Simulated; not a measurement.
A crystal relaxed with r2SCAN has space group R-3m:H (No. 166) and a = 3.887 Å, c = 15.985 Å.

| atom | site | x | y | z |
| --- | --- | --- | --- | --- |
| F | 3a | 0.0000 | 0.0000 | 0.0000 |
| Cl | 3b | 0.6667 | 0.3333 | 0.8333 |
| Xx | 6c | 0.3333 | 0.6667 | 0.9323 |

With r2SCAN the gap is 0.37 eV and direct, at Γ. With HSE06 the gap is 1.43 eV and direct, at Γ. PBE gives no gap: the lowest nominally empty band dips 0.03 eV below the top of the last filled one (its bottom at F–Γ (0.90 of the way from F), the top at Γ), so the cell is a metal or semimetal at this level. Meshes: r2SCAN 8×8×8, HSE06 6×6×6, PBE 8×8×8.

**Question.** Which element is Xx?
A. Cu
B. Au
C. Ag
D. Li

**Answer.** C. Xx is Ag: an ordered 4-atom cell of Ag2ClF on the rocksalt lattice (R-3m). F is surrounded by 6 Ag at 2.49 Å; Cl is surrounded by 6 Ag at 2.75 Å; Ag is surrounded by 3 F at 2.49 Å and 3 Cl at 2.75 Å.

Spin-unpolarised throughout. Whether this structure exists isn't addressed.

The runs are scalar-relativistic, without spin-orbit coupling.

Wall times with 4 atoms in the input: PBE band structure, 6.9 s; r2SCAN single point, 9.8 s; r2SCAN relaxation, 61 s; PBE relaxation, 73 s; HSE06 single point, 5.5 min. They ran on 2 threads (processor not recorded). Each time covers all that its run computed. The program was a development build.
